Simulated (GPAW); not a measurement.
# CuO (P1) in GPAW: single point with PBE

Aim: the single point of CuO with PBE.

Everything below comes from runs of GPAW 26.7.0. Logs are shortened: lines on timing, memory, paths and dates and some standing lists are left out, and cuts for length are marked. The log counts tension as positive stress, the text compression.

## Step 1: The cell of the first run

The typed cell holds 4 atoms: a = 3.175 Å, b = 3.175 Å, c = 4.650 Å, α = 90.00°, β = 90.00°, γ = 90.00°.

The cell was built by a generator and needn't be a form met in nature.

## Step 2: Single point, PBE (atoms moved at random, drawn with an rms of 0.05 Å)

Contents of run.py:

```python
from ase import Atoms
from ase.dft.bandgap import bandgap
from ase.io import write
from ase.units import GPa
from gpaw import GPAW, PW

atoms = Atoms(['Cu', 'Cu', 'O', 'O'],
              cell=[[3.1754955, 0.0, 0.0],
                    [0.0, 3.1754955, 0.0],
                    [0.0, 0.0, 4.64953187]],
              scaled_positions=[[-0.001959, 0.000947, -0.004553],
                                [0.499648, 0.507327, 0.001785],
                                [0.505496, -0.003917, 0.26765],
                                [-0.002178, 0.500341, 0.724971]],
              pbc=True)

calc = GPAW(mode=PW(800),
            xc='PBE',
            kpts={'size': (8, 8, 6), 'gamma': True},
            occupations={'name': 'fermi-dirac', 'width': 0.05},
            nbands=33,
            convergence={'density': 1e-05, 'energy': 1e-05},
            maxiter=150,
            txt='gpaw.txt')
atoms.calc = calc
energy = atoms.get_potential_energy()
forces = atoms.get_forces()
stress = atoms.get_stress()
calc.write('gs.gpw')
write('result.traj', atoms)
print(f'Energy: {energy:.6f} eV')
print('Forces (eV/A):')
print(forces.round(4))
print('Stress (GPa):', (stress / GPa).round(3))
print('Fermi level:', round(calc.get_fermi_level(), 4), 'eV')
print(f'Gap: {bandgap(calc)[0]:.4f} eV, direct: {bandgap(calc, direct=True)[0]:.4f} eV')
```

Potentials or basis: GPAW PAW data sets (gpaw-data 1.2.1), pw.

On the command line:

```console
$ OMP_NUM_THREADS=1 python run.py
```

gpaw.txt:

```text
__  _  _
 | _ |_)|_||  |
 |__||  | ||/\| - 26.7.0

Input parameters:
  mode=PW(ecut=800.0),
  convergence={'density': 1e-05, 'energy': 1e-05},
  kpts=MonkhorstPack(size=(8, 8, 6), gamma=True),
  maxiter=150,
  nbands=33,
  occupations=Occupations(name='fermi-dirac', width=0.05),
  xc=XC(name='PBE')

Diagonalizing LCAO Hamiltonian
Converting LCAO to pw mode
   .-------.
  /|       |
 * |     Cu|
 | |      O|
 | |   O   |
 | |       |
 | .-------.
 |/   Cu  /
 *-------*

Atoms  # Å, Bohr magnetons
|   | symbol |         x |         y |         z |    initial magnetic moments |
|---|--------|-----------|-----------|-----------|-----------------------------|
| 0 |     Cu | -0.006221 |  0.003007 | -0.021169 | ( 0.0000,  0.0000,  0.0000) |
| 1 |     Cu |  1.586630 |  1.611015 |  0.008299 | ( 0.0000,  0.0000,  0.0000) |
| 2 |      O |  1.605200 | -0.012438 |  1.244447 | ( 0.0000,  0.0000,  0.0000) |
| 3 |      O | -0.006916 |  1.588831 |  3.370776 | ( 0.0000,  0.0000,  0.0000) |

Unit cell  # Å
| periodic |        x |        y |        z |  lengths |    angles |
|----------|----------|----------|----------|----------|-----------|
|      yes | 3.175495 | 0.000000 | 0.000000 | 3.175495 | 90.000000 |
|      yes | 0.000000 | 3.175495 | 0.000000 | 3.175495 | 90.000000 |
|      yes | 0.000000 | 0.000000 | 4.649532 | 4.649532 | 90.000000 |

Number of symmetries: 1
Symmetry operations  # r_c * U_cc + t_c -> r_c
|   | kind |            matrix            |
|---|------|------------------------------|
| 0 |  E   |  1, 0, 0,  0, 1, 0,  0, 0, 1 |

BZ-sampling:
  Number of BZ points: 384
  Number of IBZ points: 196

  Monkhorst-Pack size: [8, 8, 6]
  Monkhorst-Pack shift: [0.0625, 0.0625, 0.08333333333333333]

K-points  # in reciprocal-cell coordinates
|     |                                coordinates |     weight |
|-----|--------------------------------------------|------------|
|   0 | (  0.00000000,   0.00000000,   0.00000000) | 0.00260417 |
|   1 | (  0.00000000,   0.00000000,   0.16666667) | 0.00520833 |
|   2 | (  0.00000000,   0.00000000,   0.33333333) | 0.00520833 |
|   3 | (  0.00000000,   0.00000000,   0.50000000) | 0.00260417 |
|   4 | (  0.00000000,   0.12500000,  -0.33333333) | 0.00520833 |
|   5 | (  0.00000000,   0.12500000,  -0.16666667) | 0.00520833 |
|   6 | (  0.00000000,   0.12500000,   0.00000000) | 0.00520833 |
|   7 | (  0.00000000,   0.12500000,   0.16666667) | 0.00520833 |
|   8 | (  0.00000000,   0.12500000,   0.33333333) | 0.00520833 |
|   9 | (  0.00000000,   0.12500000,   0.50000000) | 0.00520833 |
| ... |                                            |            |
| 195 | (  0.50000000,   0.50000000,   0.50000000) | 0.00260417 |

Plane wave coefficients: 2433
Cutoff: 800.0 eV

Spin-components: 1 (collinear spins)
Bands:           33
Projectors:      22
Spin-degeneracy: 2
Datatype:        complex128

Parallelization:
  kpt:    1
  domain: 1
  band:   1

Density:
  Valence electrons: 34.0
  Components: 1
  Grid points: [21 21 32]
  Charge: 0.0  # |e|

Potential:
  Grid points: [21 21 32]

species:
  Cu:
    name:    Copper
    Z:       29.0
    valence: 11
    core:    18
    charge:  0.0  # [|e|]
    compensation charges:
      type: gauss
      rc: 0.33  # [Å]
      lmax: 2
    cutoffs:
      filter: 2.06  # [Å]
      core: 2.43  # [Å]
    projectors
    | kind |    occ | energy [eV] | rcut [Å] |
    |------|--------|-------------|----------|
    |   4s |  1.000 |      -4.609 |    1.164 |
    |   4p |  0.000 |      -0.698 |    1.164 |
    |   3d | 10.000 |      -5.039 |    1.058 |
    |    s |        |      22.603 |    1.164 |
    |    p |        |      26.513 |    1.164 |
    |    d |        |      22.172 |    1.058 |

    Using partial waves for Cu as LCAO basis

  O:
    name:    Oxygen
    Z:       8.0
    valence: 6
    core:    2
    charge:  0.0  # [|e|]
    compensation charges:
      type: gauss
      rc: 0.21  # [Å]
      lmax: 2
    cutoffs:
      filter: 1.17  # [Å]
      core: 0.83  # [Å]
    projectors
    | kind |    occ | energy [eV] | rcut [Å] |
    |------|--------|-------------|----------|
    |   2s |  2.000 |     -23.961 |    0.688 |
    |   2p |  4.000 |      -9.029 |    0.598 |
    |    s |        |       3.251 |    0.688 |
    |    p |        |      18.182 |    0.598 |
    |    d |        |       0.000 |    0.619 |

    Using partial waves for O as LCAO basis

Reference energy: -94124.608285  # eV

eigensolver:
  PPCG
  Converge bands: occupied
  niter=2

density mixing:
  MSR1-Mixer
  Pratt-step length: 0.05
  Maximum mixing coefficient: 0.75
  Old densities: 10
  SVD Regularization: 0.005
  Good broyden scale: 1.0
  Trust region scale: 1.0
  Backstep threshold: 4.0
  History deletion threshold: 6.0
  Fourier metric: weight=20.0, sigma=0.015

occupation numbers:
  Fermi-Dirac:
    width: 0.0500  # eV

poisson solver:
  ecut: 6400.0  # eV

xc functional:
  name: PBE with 2 nearest neighbor stencil

convergence criteria:
- Maximum integral of absolute [dens]ity change: 1e-05 electrons / valence electron
- Maximum [total energy] change in last 3 cyles: 1e-05 eV / valence electron
- Maximum integral of absolute [eigenst]ate change: 4e-08 eV^2 / valence electron
maximum number of iterations: 150

SCF iterations
|iter     | |      energy | eigst |  dens |
|---------|-|-------------|-------|-------|
|iter:   1| |  -23.443407 | +0.23 |       |
|iter:   2| |  -19.717408 | -1.59 | -0.83 |
|iter:   3| |  -16.831749 | -1.15 | -0.94 |
|iter:   4| |  -16.420475 | -2.42 | -1.41 |
|iter:   5| |  -16.457202 | -2.77 | -1.65 |
|iter:   6| |  -16.340955 | -2.99 | -1.60 |
|iter:   7| |  -16.338605 | -4.09 | -2.34 |
|iter:   8| |  -16.339254 | -4.77 | -2.74 |
|iter:   9| |  -16.338199 | -4.99 | -2.61 |
|iter:  10| |  -16.338248 | -5.98 | -3.19 |
|iter:  11| |  -16.338292c| -6.26 | -3.53 |
|iter:  12| |  -16.338297c| -7.52c| -4.07 |
|iter:  13| |  -16.338298c| -7.83c| -4.72 |
|iter:  14| |  -16.338298c| -8.55c| -5.39c|

Converged in 14 steps
Energy contributions relative to reference atoms: (reference = -94124.608285)

Energy contributions:
  Kinetic:          12.978130
  Coulomb:         -15.529695
  Zero:              0.634993
  External:          0.000000
  Xc:              -14.392702
  Entropy:          -0.058049
  Spinorbit:         0.000000
  ----------------------------
  Free energy:     -16.367323
  Extrapolated:    -16.338298

dipole moment: (15.674646, 1.879382, -0.157558)  # |e|*Ang

Fermi level: 3.779
Eigenvalues  # (at kpt = [0.000, 0.000, 0.000])
| band index |      eig [eV] | occ [0-2] |
|------------|---------------|-----------|
|          0 |       -14.627 |     2.000 |
|        ... |               |           |
|          8 |         0.327 |     2.000 |
|          9 |         1.904 |     2.000 |
|         10 |         1.969 |     2.000 |
|         11 |         2.524 |     2.000 |
|         12 |         2.703 |     2.000 |
|         13 |         2.735 |     2.000 |
[... 8 lines left out ...]
|         22 |        15.985 |     0.000 |
|         23 |        16.127 |     0.000 |
|        ... |               |           |
|         32 |        27.005 |     0.000 |

No gap
No difference between direct/indirect transitions

Forces  # eV/Ang
|        x |        y |        z |
|----------|----------|----------|
|  0.11798 |  0.19983 | -0.25493 |  # Cu   0
| -0.05693 | -0.35703 |  0.06713 |  # Cu   1
| -0.07235 |  0.13088 | -0.79429 |  # O    2
|  0.01130 |  0.02645 |  0.98249 |  # O    3

Stress tensor  # eV/Ang^3
|         x |         y |         z |
|-----------|-----------|-----------|
| -0.186768 | -0.000197 |  0.001959 |
| -0.000197 | -0.185931 | -0.002556 |
|  0.001959 | -0.002556 |  0.055380 |

# Writing to gs.gpw (mode='')
```

Run time: 13 min. Hardware: 1 thread of Intel Xeon at 2.50GHz (Skylake/Cascade Lake), shared host; peak memory 0.51 GiB.

What came out:

- Free energy: -16.3673 eV
- Pressure: 16.9 GPa
- Largest force: 0.983 eV/Å
- Band gap on the k mesh: none (metal or under the smearing width)

Forces on the atoms (eV/Å):
```
Cu   0.118  0.200 -0.255
Cu  -0.057 -0.357  0.067
O   -0.072  0.131 -0.794
O    0.011  0.026  0.982
```

Caveat: with this Cu data set, volumes or pressures lay over 1.5 % or 2 GPa off other programs in two to four cells of ten; the run has no spin polarisation; semilocal functionals often make such compounds metallic where correlation or magnetic order opens a gap, which also shifts bond lengths.
